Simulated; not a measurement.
Method: DFT PBE, scalar-relativistic, plane waves, PAW. Settings: cutoff 420 eV, Γ-centred meshes spaced at most about 0.3 Å⁻¹, and about 0.25 Å⁻¹ or finer for metals (2π included), Gaussian smearing. No spin polarisation.

Temperature and zero-point effects are left out.

Compare these two cells of Al2SiF2, each relaxed at this level.

1.

```xyz
5
Lattice="1.4803 0.8547 9.7305 -1.4803 0.8547 9.7305 0.0000 -1.7093 9.7305" Properties=species:S:1:pos:R:3 pbc="T T T"
Al    0.0000    0.0000   11.7010
Al    0.0000    0.0000   17.4904
Si    0.0000    0.0000    0.0000
F     0.0000    0.0000   22.6571
F     0.0000    0.0000    6.5343
```

2.

```xyz
5
Lattice="2.9612 0.0000 0.0000 -1.4806 2.5645 0.0000 0.0000 0.0000 9.6498" Properties=species:S:1:pos:R:3 pbc="T T T"
Al    1.4806    0.8548    7.6794
Al    0.0000    1.7097    1.9704
Si    0.0000    0.0000    0.0000
F     0.0000    1.7097    6.4541
F     1.4806    0.8548    3.1957
```

Question: Which form is favoured at zero pressure, and by what margin per atom?

Answer: They are level within the accuracy (under 1 meV/atom apart). Cell 1 has space group R-3m (No. 166), 14.8 Å³/atom and no gap on its mesh; cell 2 has space group P-3m1 (No. 164), 14.7 Å³/atom and no gap. In cell 1, Al has 3 F at 2.10 Å and 3 Si at 2.61 Å; Si is surrounded by 6 Al at 2.61 Å and 6 Si at 2.96 Å; F has 3 Al at 2.10 Å. In cell 2, Al is surrounded by 3 F at 2.10 Å and 3 Si at 2.61 Å; Si has 6 Al at 2.61 Å and 6 Si at 2.96 Å; around F lie 3 Al at 2.10 Å. Both come from invented guesses. The lowest form computed isn't among them: it has space group C2/m (No. 12), 15.9 Å³/atom and lies 201 meV/atom below the best shown.

The k mesh leaves some 4 meV/atom of noise in the energy of each metallic cell. Weakly bound directions are ill-defined at this level, which has no dispersion term (R-3m, P-3m1), and this can change margins and order among such cells. The zero gap of R-3m, P-3m1 may come from the functional, which often closes small gaps. Cells relaxed within their symmetry can be saddle points. Some candidate types were left out of the draw beforehand, so a known form may be missing.
